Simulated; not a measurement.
# From BeSe2 to BeS2

Computed with DFT PBE, scalar-relativistic, plane waves, PAW. Settings: cutoff 420 eV, Γ-centred meshes spaced at most about 0.3 Å⁻¹ (2π included), Gaussian smearing. No spin polarisation.

The zero of energy is the elements' standard structures at the same level; no fitted shifts are applied.

BeSe2 in the pyrite type (Pa-3 (No. 205); invented) has a = 5.940 Å, 17.46 Å³/atom, shortest distance 2.39 Å (Se–Se), formation energy -0.263 eV/atom, a gap of 0.75 eV on its mesh:

```cif
data_structure
_symmetry_space_group_name_H-M 'Pa-3'
_symmetry_Int_Tables_number 205
_cell_length_a 5.9397
_cell_length_b 5.9397
_cell_length_c 5.9397
_cell_angle_alpha 90.000
_cell_angle_beta 90.000
_cell_angle_gamma 90.000
_cell_volume 209.55
loop_
_atom_site_label
_atom_site_type_symbol
_atom_site_symmetry_multiplicity
_atom_site_Wyckoff_symbol
_atom_site_fract_x
_atom_site_fract_y
_atom_site_fract_z
_atom_site_occupancy
Be1 Be 4 a 0.50000 0.00000 0.50000 1
Se1 Se 8 c 0.61639 0.88361 0.11639 1
```

Q: The element S takes the place of Se, and the cell is relaxed in the same type. What changes?

A: BeS2 (invented) has a = 5.544 Å, 14.20 Å³/atom, shortest distance 2.08 Å (S–S), formation energy -0.412 eV/atom, a gap of 1.48 eV on its mesh. The volume per atom changes by -18.7 % and the formation energy by -0.149 eV/atom (from unrounded values). The gap widens by 0.73 eV. The covalent radius goes from 1.20 Å (Se) to 1.05 Å (S), a change of -0.15 Å, and the nearest contact of that site goes from 2.48 Å (Se–Be) to 2.33 Å (S–Be); the electronegativity goes from 2.55 to 2.58. The lowest form of BeSe2 computed here is another, P4/nmm (invented), 128 meV/atom lower. That form is held by weak contacts, which a level without dispersion describes poorly. The lowest form of BeS2 computed here is another, P-42_1m (invented), 175 meV/atom lower. That form is held by weak contacts, which a level without dispersion describes poorly.

```
Be S
1.0
     5.54411    0.00000    0.00000
     0.00000    5.54411    0.00000
     0.00000    0.00000    5.54411
Be S
4 8
Cartesian
  0.0000 2.7721 2.7721
  0.0000 0.0000 0.0000
  2.7721 2.7721 0.0000
  2.7721 0.0000 2.7721
  4.9429 0.6012 3.3733
  0.6012 4.9429 2.1708
  3.3733 3.3733 3.3733
  2.1708 2.1708 2.1708
  3.3733 4.9429 0.6012
  2.1708 0.6012 4.9429
  0.6012 3.3733 4.9429
  4.9429 2.1708 0.6012
```

Kohn–Sham gaps at this level usually fall short of measured ones. The reference forms of S and Se are held partly by dispersion forces, which this level lacks. A cell with a lower form of its own composition isn't stable at this level. Some types were kept out of the candidates beforehand, so the set may lack a known form.

Both cells are best read as Be²⁺ with dichalcogenide anions: the S–S and Se–Se distances of 2.08 and 2.39 Å are close to single bonds. The contraction on substitution follows the smaller valence shell of sulfur, since the electronegativities barely differ. The wider gap fits the same picture. In such a compound the band edges derive largely from filled π* and empty σ* states of the anion pair, and the shorter, stronger S–S bond pushes σ* up.

The pyrite type suits beryllium poorly. Its cation site is six-coordinate, whereas Be²⁺ is small and prefers four neighbours, and the Be–S and Be–Se contacts of 2.33 and 2.48 Å are clearly stretched compared with those in the tetrahedral monochalcogenides. This misfit probably contributes to both compounds having lower-energy forms.

The more negative formation energy of BeS2 suggests stronger Be–S bonding, but it measures stability against the elements only. Decomposition into the very stable monochalcogenide and free chalcogen, the more likely route, remains untested.
